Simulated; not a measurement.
Ilmenite MgSnO3, relaxed with r2SCAN. It is trigonal, R-3 (No. 148); conventional cell a = 5.265 Å, c = 14.105 Å, 11.29 Å³ an atom. Around Mg lie 6 O at 2.06–2.19 Å; around Sn lie 6 O at 2.03–2.13 Å; around O lie 2 Sn at 2.03–2.13 Å and 2 Mg at 2.06–2.19 Å.

```
Mg Sn O
1.0
     2.63228    1.51975    4.70162
    -2.63228    1.51975    4.70162
     0.00000   -3.03950    4.70162
Mg Sn O
2 2 6
Direct
  0.64350 0.64350 0.64350
  0.35650 0.35650 0.35650
  0.85234 0.85234 0.85234
  0.14766 0.14766 0.14766
  0.75669 0.44822 0.04898
  0.04898 0.75669 0.44822
  0.55178 0.95102 0.24331
  0.44822 0.04898 0.75669
  0.24331 0.55178 0.95102
  0.95102 0.24331 0.55178
```

3 runs of the program on this cell differ in the functional (and in the settings that go with it). Levels are in eV from each run's valence top; v1 is the last filled band, c1 the first empty one.

Run A, mean stress 0.0 GPa (compression positive):
```
point     v4     v3     v2     v1    c1    c2
    Γ  -0.31  -0.23  -0.23  -0.20  3.53  6.83
    T  -0.42  -0.42  -0.10  -0.10  5.54  6.65
   H₂  -0.52  -0.34  -0.30  -0.24  6.29  6.63
    L  -0.63  -0.53  -0.17  -0.11  6.00  6.42
```

Run B, mean stress -1.2 GPa (compression positive):
```
point     v4     v3     v2     v1    c1    c2
    Γ  -0.33  -0.24  -0.24  -0.22  4.51  7.95
    T  -0.45  -0.45  -0.11  -0.11  6.64  7.72
   H₂  -0.57  -0.36  -0.32  -0.27  7.44  7.81
    L  -0.64  -0.60  -0.22  -0.13  7.14  7.55
```

Run C, mean stress -1.2 GPa (compression positive):
```
point     v4     v3     v2     v1    c1    c2
    Γ  -0.33  -0.23  -0.23  -0.22  5.23  8.71
    T  -0.45  -0.45  -0.11  -0.11  7.40  8.48
   H₂  -0.58  -0.37  -0.32  -0.28  8.21  8.58
    L  -0.65  -0.60  -0.22  -0.13  7.91  8.32
```

Problem. Match the runs to r2SCAN, HSE06, PBE0.

Solution. A is r2SCAN, B is HSE06, C is PBE0. In order of the gap: r2SCAN 3.53, HSE06 4.51, PBE0 5.23 eV. The stress vanishes for r2SCAN, which relaxed the cell.

Simulation only: spin-unpolarised, and no claim that this is the phase found in nature.

No spin-orbit coupling is included; it can move band edges with weight on the heavy atoms by tenths of an eV.

The stress of a hybrid is loosely converged in these runs.

The meshes of the hybrids are coarse, so their gaps aren't converged to the digits shown.

Wall times with 10 atoms in the input: PBE band structure, 8 s on 2 threads; r2SCAN single point, 11 s on 2 threads; PBE relaxation, 44 s on 2 threads; r2SCAN relaxation, 50 s on 2 threads; HSE06 single point, 74 s on one NVIDIA H100 GPU, with 2 threads; PBE0 single point, 83 s on one NVIDIA H100 GPU, with 2 threads. They ran on 2 threads of AMD EPYC 7R13 (Zen 3), plus one NVIDIA H100 GPU for 2 of the runs. The times give a sense of scale, and aren't a controlled comparison. The hosts were shared, so the times are rough. The program was a development build.
